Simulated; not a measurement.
# ThN (PbO type): response to moved atoms and strain

How does ThN (PbO type) push back when it is distorted? Each run changes the relaxed cell in one way. This structure was made by substitution into a known type, so it needn't be the compound's stable form.

Computed with an electronic-structure code (DFT PBEsol, scalar-relativistic, plane waves, PAW, unless a step's input says otherwise).

## (1) The structure to begin with

The structure is tetragonal, space group P4/nmm (No. 129). Conventional cell: a = 4.113 Å, b = 4.113 Å, c = 5.882 Å, α = 90.00°, β = 90.00°, γ = 90.00°. Around Th (site symmetry 4mm) lie 4 N at 2.33 Å. N (site symmetry -4m2) has 4 Th at 2.33 Å as nearest neighbours.

Structure file:

```cif
data_structure
_symmetry_space_group_name_H-M 'P 1'
_symmetry_Int_Tables_number 1
_cell_length_a 4.1127
_cell_length_b 4.1127
_cell_length_c 5.8818
_cell_angle_alpha 90.000
_cell_angle_beta 90.000
_cell_angle_gamma 90.000
_cell_volume 99.49
loop_
_atom_site_label
_atom_site_type_symbol
_atom_site_fract_x
_atom_site_fract_y
_atom_site_fract_z
_atom_site_occupancy
Th1 Th 0.50000 0.00000 0.18667 1
Th2 Th 0.00000 0.50000 0.81333 1
N1 N 0.00000 0.00000 0.00000 1
N2 N 0.50000 0.50000 0.00000 1
```

This cell comes from an earlier session at PBEsol: 24.871 Å³/atom at 0.00 GPa, on a 8×8×6 mesh.

The changes: atom 2 (Th) moved 0.2 Å along z; strain e2 = -0.02, atoms carried along.

## (2) Atom 2 (Th) moved 0.2 Å along z

Contents of input.yaml:

```yaml
crystal:
  lattice:
    - [4.1126548891, 0.0, 0.0]
    - [0.0, 4.1126548891, 0.0]
    - [0.0, 0.0, 5.8818408767]
  atoms:
    - { symbol: Th, position: [0.5, 0.0, 0.1866709051] }
    - { symbol: Th, position: [0.0, 0.5, 0.8473320549] }
    - { symbol: "N", position: [0.0, 0.0, 0.0] }
    - { symbol: "N", position: [0.5, 0.5, 0.0] }
basis:
  ecutwfc: 420
  ecutrho_ratio: 4
kpoints:
  mp_grid: { grid: [8, 8, 6] }
hamiltonian:
  xc: pbesol
scf:
  occupations: { method: gaussian, width: 0.05 }
output:
  forces: true
  stress: true
  eigenvalues: true
  write_density: true
  write_potential: true
  elf: true
  volumetric_format: npy
```

Run with:

```bash
$ dft run input.yaml --threads 4 --pin off --max-ram 4096MiB --backend cpu --events-out ev --progress --plain --runs-dir out
```

After this run come: Strain e2 = -0.02, atoms carried along.

**Question.** What will these runs give? Wanted: for each run, change; change of free energy; largest force; largest change of stress.

**Answer**, as computed:

| change | change of free energy (meV/atom) | largest force (eV/Å) | largest change of stress (GPa) |
| --- | --- | --- | --- |
| atom 2 (Th) moved 0.2 Å along z | 80.48 | 3.115 | 8.56 |
| strain e2 = -0.02, atoms carried along | 7.08 | 0.488 | 4.65 |

Moving atom 2 by 0.20 Å meets a restoring force of 3.115 eV/Å along the move, a force constant of about 15.6 eV/Å². The strain e2 = -0.02 changes that stress component by +4.65 GPa (compression positive), a ratio of 233 GPa; that is a secant over a finite strain with the atoms carried along, not the elastic constant. No change lowers the energy by more than 0.5 meV/atom; other distortions weren't tried. Spin–orbit coupling is left out, though the cell holds Th; in elements this heavy it can shift levels and gaps by tenths of an eV. No dispersion term is included, so distances between weakly bound layers or units are the least certain numbers.

Run times: 3 timed runs behind this (PBEsol single point; inputs of 4 atoms) needed 4.6 to 12 s of wall time each, on 4 threads of Arm Neoverse V1. The hosts were shared with other jobs. The program was a development build.
